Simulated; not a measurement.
# Two states of KCuF$_{3}$

```
Cu F K
1.0
     0.00000    4.17337    4.17337
     4.17337    0.00000    4.17337
     4.17337    4.17337    0.00000
Cu F K
2 6 2
Direct
  0.00000 0.00000 0.00000
  0.50000 0.50000 0.50000
  0.75000 0.25000 0.25000
  0.25000 0.75000 0.75000
  0.25000 0.75000 0.25000
  0.75000 0.25000 0.75000
  0.25000 0.25000 0.75000
  0.75000 0.75000 0.25000
  0.25000 0.25000 0.25000
  0.75000 0.75000 0.75000
```

Single point with PBE, with U_eff = 3.78 eV on Cu d (all-electron-ortho-atomic projectors). Cutoff 420 eV, PAW datasets, 5×5×5 Γ-centred k mesh, fermi-dirac filling (width 0.1 eV).

State A: Cu1 up, Cu2 down (collinear spin). State B: Cu1 up, Cu2 up (collinear spin).

**Question.** Compare the two self-consistent states.

**Answer.** They are level within 1 meV an atom.

| state | free energy (meV/atom) | largest moment in a small sphere (μB) | net moment (μB/cell) | gap on mesh (eV) | pressure (GPa) | largest force (eV/Å) |
| --- | --- | --- | --- | --- | --- | --- |
| A | 0.0 | 0.72 | 0.00 | 0.80 | -3.3 | 1.09 |
| B | 0.6 | 0.77 | 2.00 | 0.56 | -3.3 | 1.00 |

Origin: a known structure type with other elements, at an estimated volume, so it need not be a known compound. Caveats: the state breaks the symmetry of the cell; an odd or shifted mesh can miss the band edges, so this level's true gap may be smaller.

Timing: of two timed runs behind this (inputs of 10 atoms), the shorter took 90 s of wall time and the longer 1.7 min, on 2 threads (processor not recorded). The program was a development build.
